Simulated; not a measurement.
# SrPb3: the cost of one run

Computed with an electronic-structure code (DFT PBE, scalar-relativistic, plane waves, PAW, unless a step names another level, unless a step's input says otherwise).

6 further runs of the same task are left out: 6 set aside as unsound or not needed.

### 1 Starting point

It takes space group Pm-3m (No. 221, cubic). Conventional cell: a = 5.053 Å, b = 5.053 Å, c = 5.053 Å, α = 90.00°, β = 90.00°, γ = 90.00°. Around Sr (site symmetry m-3m) lie 12 Pb at 3.57 Å. Pb (site symmetry 4/mmm) has 4 Sr at 3.57 Å and 8 Pb at 3.57 Å as nearest neighbours.

Structure file:

```xyz
4
Lattice="5.0529 0.0000 0.0000 0.0000 5.0529 0.0000 0.0000 0.0000 5.0529" Properties=species:S:1:pos:R:3 pbc="T T T"
Sr    0.0000    0.0000    0.0000
Pb    2.5265    2.5265    0.0000
Pb    2.5265    0.0000    2.5265
Pb    0.0000    2.5265    2.5265
```

It came out lowest among 30 distinct ends of the trial cells. At a tolerance of 0.05 Å it has space group Pm-3m (No. 221).

### 2 Tight relaxation for the response runs, on the response runs' mesh and smearing

input.yaml

```yaml
crystal:
  lattice:
    - [5.0529326657, 0.0, 0.0]
    - [0.0, 5.0529326657, 0.0]
    - [0.0, 0.0, 5.0529326657]
  atoms:
    - { symbol: Sr, position: [0.0, 0.0, 0.0] }
    - { symbol: Pb, position: [0.5, 0.5, 0.0] }
    - { symbol: Pb, position: [0.5, 0.0, 0.5] }
    - { symbol: Pb, position: [0.0, 0.5, 0.5] }
basis:
  ecutwfc: 420
kpoints:
  mp_grid: { grid: [8, 8, 8] }
hamiltonian:
  xc: pbe
scf:
  occupations: { method: gaussian, width: 0.1 }
output:
  forces: true
  stress: true
  eigenvalues: true
relax:
  adjacent_minimum: "off"
  f_tol: 0.001
  max_steps: 60
  cell: { stress_tol: 0.01 }
```

On the command line:

```sh
dft run input.yaml --threads 3 --pin off --max-ram 7680MiB --backend cpu --events-out ev --progress --plain --runs-dir out
```

What time and memory should one allow on 3 threads of Arm Neoverse V1, shared host?

About 7.2 s, with a peak of 0.47 GiB.
